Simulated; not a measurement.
An input (plane waves, PAW) for wurtzite-structured PbO that has something wrong with it:

```yaml
crystal:
  lattice:
    - [4.199660931681, -2.886752657471e-11, 0.0]
    - [-2.099830465815, 3.637013054131, 0.0]
    - [0.0, 0.0, 5.8509445696]
  atoms:
    - { symbol: Pb, position: [0.6666666666667, 0.3333333333333, 0.0144180024] }
    - { symbol: Pb, position: [0.3333333333333, 0.6666666666667, 0.5144180024] }
    - { symbol: O, position: [0.6666666666667, 0.3333333333333, 0.6107819976] }
    - { symbol: O, position: [0.3333333333333, 0.6666666666667, 0.1107819976] }
basis:
  ecutwfc: 420
  ecutrho_ratio: 4
kpoints:
  mp_grid: { grid: [10, 10, 6], kspacing: 0.3 }
hamiltonian:
  xc: pbe
scf:
  occupations: { method: gaussian, width: 0.05 }
  max_iter: 100
output:
  forces: true
  stress: true
```

Launched as:
```sh
dft run input.yaml --threads 2 --pin off --max-ram 2662MiB --backend cpu --events-out ev --progress --plain --runs-dir out
```

Q: What is wrong with it?

A: Both a mesh and a spacing. Against the sound input: kpoints.mp_grid.kspacing: 0.3 (the cap on iterations is only a precaution).

What the program printed:

```
Error: invalid value for `kpoints.mp_grid.kspacing`: mutually exclusive with `grid` — set one or the other
```

The input was refused before any iteration. Cost: 0.04 s on 2 threads of Arm Neoverse V1, on a shared host, peak memory 0.07 GiB. The run before the change (PBE, 420 eV, 10×10×6 mesh) gave:

| run | P (GPa) | gap on the mesh (eV) | cell moment (μB) | largest force component (eV/Å) |
| --- | --- | --- | --- | --- |
| sound | 0.0 | 1.93 | – | 0.001 |

The start was a prototype's sites filled with these elements. The Crystallography Open Database lists the compound in space groups Pbcm, P4/nmm, so this is a trial structure.

Of that run: Semilocal functionals underestimate band gaps, commonly by a third or more.
